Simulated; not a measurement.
Theory: DFT PBE, scalar-relativistic, plane waves, PAW. Settings: cutoff 420 eV, Γ-centred meshes spaced at most about 0.3 Å⁻¹, and about 0.25 Å⁻¹ or finer for metals (2π included), Gaussian smearing. No spin polarisation.

All energies are static (0 K, no zero-point motion).

Two relaxed structures of WF:

1.

```
CELL_PARAMETERS angstrom
5.01716 -2.25819 0.00000
5.01716 2.25819 0.00000
0.00000 0.00000 4.67196
ATOMIC_POSITIONS crystal
W 0.15594 0.49228 0.25000
W 0.50772 0.84406 0.25000
W 0.84406 0.50772 0.75000
W 0.49228 0.15594 0.75000
F 0.74985 0.25015 0.98960
F 0.25015 0.74985 0.01040
F 0.74985 0.25015 0.51040
F 0.25015 0.74985 0.48960
```

2.

```
CELL_PARAMETERS angstrom
2.80673 0.00000 0.00000
-1.40337 2.43070 0.00000
0.00000 0.00000 17.85079
ATOMIC_POSITIONS crystal
W 0.33333 0.66667 0.17666
W 0.66667 0.33333 0.67666
W 0.33333 0.66667 0.32334
W 0.66667 0.33333 0.82334
F 0.33333 0.66667 0.59132
F 0.66667 0.33333 0.09133
F 0.33333 0.66667 0.90868
F 0.66667 0.33333 0.40868
```

Task: Which is lower in energy, and by how much?

Result: Cell 1 is lower, by 44 meV/atom. Cell 1 has space group Cmcm (No. 63), 13.2 Å³/atom and no gap on its mesh; cell 2 has space group P6_3/mmc (No. 194), 15.2 Å³/atom and no gap. Counting F atoms around W (those within 1.25 times the shortest such distance or 1.15 times the sum of covalent radii), cell 1 has W 2 and cell 2 has W 3. Both come from invented guesses.

Weakly bound directions are ill-defined at this level, which has no dispersion term (P6_3/mmc), and this can change margins and order among such cells. Spin–orbit coupling, which can matter for W, is left out. A magnetic state wasn't ruled out in cells without spin, among them Cmcm, P6_3/mmc. Cells relaxed within their symmetry can be saddle points.
